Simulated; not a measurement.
Theory: DFT PBE, scalar-relativistic, plane waves, PAW. Settings: cutoff 420 eV, Γ-centred meshes spaced at most about 0.3 Å⁻¹, and about 0.25 Å⁻¹ or finer for metals (2π included), Gaussian smearing. No spin polarisation.

Temperature and zero-point effects are left out.

Two forms of Zn2As were relaxed alike.

A.

Space group P4/nmm:1 (No. 129). a = 4.044 Å, b = 4.044 Å, c = 6.685 Å, α = 90.00°, β = 90.00°, γ = 90.00°
```tsv
atom	site	symmetry	x	y	z
Zn	2a	-4m2	0.0000	0.0000	0.0000
Zn	2c	4mm	0.0000	0.5000	0.3347
As	2c	4mm	0.0000	0.5000	0.7351
```

B.

Space group P6_3/mmc (No. 194). a = 4.067 Å, b = 4.067 Å, c = 8.199 Å, α = 90.00°, β = 90.00°, γ = 120.00°
```tsv
atom	site	symmetry	x	y	z
Zn	4f	3m.	0.3333	0.6667	0.5887
As	2c	-6m2	0.3333	0.6667	0.2500
```

Question: Which would you expect to be lower, and how large is the difference?

Answer: B is lower, by 63 meV/atom. A has the Cu2Sb type, space group P4/nmm (No. 129), 18.2 Å³/atom and no gap on its mesh; B has space group P6_3/mmc (No. 194), 19.6 Å³/atom and no gap. Counting As atoms around Zn (those within 1.25 times the shortest such distance or 1.15 times the sum of covalent radii; a slash parts the counts of unlike sites), A has Zn 4/5 and B has Zn 4. The lower one is the more open, so pressure narrows the difference. In A, Zn on a site of symmetry -4m2 has 4 As at 2.69 Å and 8 Zn at 2.86–3.02 Å; Zn on a site of symmetry 4mm has 1 As at 2.68 Å, 4 As at 2.90 Å and 4 Zn at 3.02 Å; As is surrounded by 5 Zn at 2.68–2.69 Å and 4 Zn at 2.90 Å. In B, around Zn lie 4 Zn at 2.64–2.76 Å and 4 As at 2.69–2.78 Å; around As lie 8 Zn at 2.69–2.78 Å. Both come from invented guesses.

Cells relaxed within their symmetry can be saddle points.
